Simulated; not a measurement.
Level of theory: DFT PBE, scalar-relativistic, plane waves, PAW. Cutoff 420 eV, Γ-centred meshes of about 0.25 Å⁻¹ or finer for metals and 0.3 Å⁻¹ for insulators (2π included), Gaussian smearing. No spin polarisation.

All energies are static (0 K, no zero-point motion).

Two forms of Hg3TeP3 were relaxed alike.

A.

```cif
data_structure
_symmetry_space_group_name_H-M 'Pm'
_symmetry_Int_Tables_number 6
_cell_length_a 6.9233
_cell_length_b 3.3120
_cell_length_c 7.9335
_cell_angle_alpha 90.000
_cell_angle_beta 94.495
_cell_angle_gamma 90.000
_cell_volume 181.36
loop_
_atom_site_label
_atom_site_type_symbol
_atom_site_symmetry_multiplicity
_atom_site_Wyckoff_symbol
_atom_site_fract_x
_atom_site_fract_y
_atom_site_fract_z
_atom_site_occupancy
Hg1 Hg 1 a 0.43893 0.00000 0.40574 1
Hg2 Hg 1 b 0.23597 0.50000 0.63256 1
Hg3 Hg 1 b 0.87731 0.50000 0.09242 1
Te1 Te 1 b 0.83860 0.50000 0.44530 1
P1 P 1 a 0.65109 0.00000 0.89984 1
P2 P 1 b 0.21622 0.50000 0.95981 1
P3 P 1 a 0.40853 0.00000 0.06034 1
```

B.

```cif
data_structure
_symmetry_space_group_name_H-M 'I4mm'
_symmetry_Int_Tables_number 107
_cell_length_a 4.9622
_cell_length_b 4.9622
_cell_length_c 15.7850
_cell_angle_alpha 90.000
_cell_angle_beta 90.000
_cell_angle_gamma 90.000
_cell_volume 388.68
loop_
_atom_site_label
_atom_site_type_symbol
_atom_site_symmetry_multiplicity
_atom_site_Wyckoff_symbol
_atom_site_fract_x
_atom_site_fract_y
_atom_site_fract_z
_atom_site_occupancy
Hg1 Hg 4 b 0.50000 0.00000 0.47683 1
Hg2 Hg 2 a 0.00000 0.00000 0.27776 1
Te1 Te 2 a 0.00000 0.00000 0.08255 1
P1 P 2 a 0.50000 0.50000 0.28990 1
P2 P 4 b 0.50000 0.00000 0.31655 1
```

Question: Which form is favoured at zero pressure, and by what margin per atom?

Answer: A is lower, by 174 meV/atom. A has space group Pm (No. 6), 25.9 Å³/atom and no gap on its mesh; B has space group I4mm (No. 107), 27.8 Å³/atom and no gap. Counting P or Te atoms around Hg (for each partner element, those within 1.25 times its shortest distance or 1.15 times the sum of covalent radii, where it is the nearest in units of that sum or under 1.3; a slash parts the counts of unlike sites), A has Hg 2/3/4 and B has Hg 3/5. A holds P–P chains (shortest 2.19 Å); in B the shortest P–P distance is 2.52 Å, near bonding range too. The denser one is the lower, and pressure would at first widen the difference. Even the lower one lies +0.09 eV/atom against the reference forms of the elements (uncorrected), so neither is stable at this level. In A, Hg on its first site is surrounded by 1 P at 2.73 Å, 2 Hg at 2.89 Å, 2 Te at 3.22 Å and 2 Hg at 3.31 Å; around Te lie 1 Hg at 2.83 Å, 1 Hg at 3.02 Å, 2 Hg at 3.22 Å and 2 Te at 3.31 Å; P on its first site has 1 P at 2.19 Å and 2 Hg at 2.67 Å; 4 more sites not described. In B, around Hg on a site of symmetry 2mm lie 1 P at 2.53 Å and 2 Te at 2.99 Å; around Te lie 5 Hg at 2.99–3.08 Å; P on a site of symmetry 4mm has 4 P at 2.52 Å; 2 more sites not described. Both come from trial cells of a structure search.

These runs have no spin–orbit coupling, which can matter for Hg and Te. In Pm, I4mm an odd number of electrons in the primitive cell allows no gap without spin; a larger cell or a magnetic state could open one. Cells relaxed within their symmetry can be saddle points.

Cost: of two of the runs behind this (PBE cell relaxation; inputs of 7 atoms), the shorter took 10 min of wall time and the longer 11 min, on one thread of Intel Xeon Platinum 8259CL (Skylake/Cascade Lake). Launch command: `dft run input.yaml --threads 1 --pin off --max-ram 2560MiB --backend cpu --events-out ev --progress --plain --runs-dir out`. The hosts were shared, and the program was a development build.
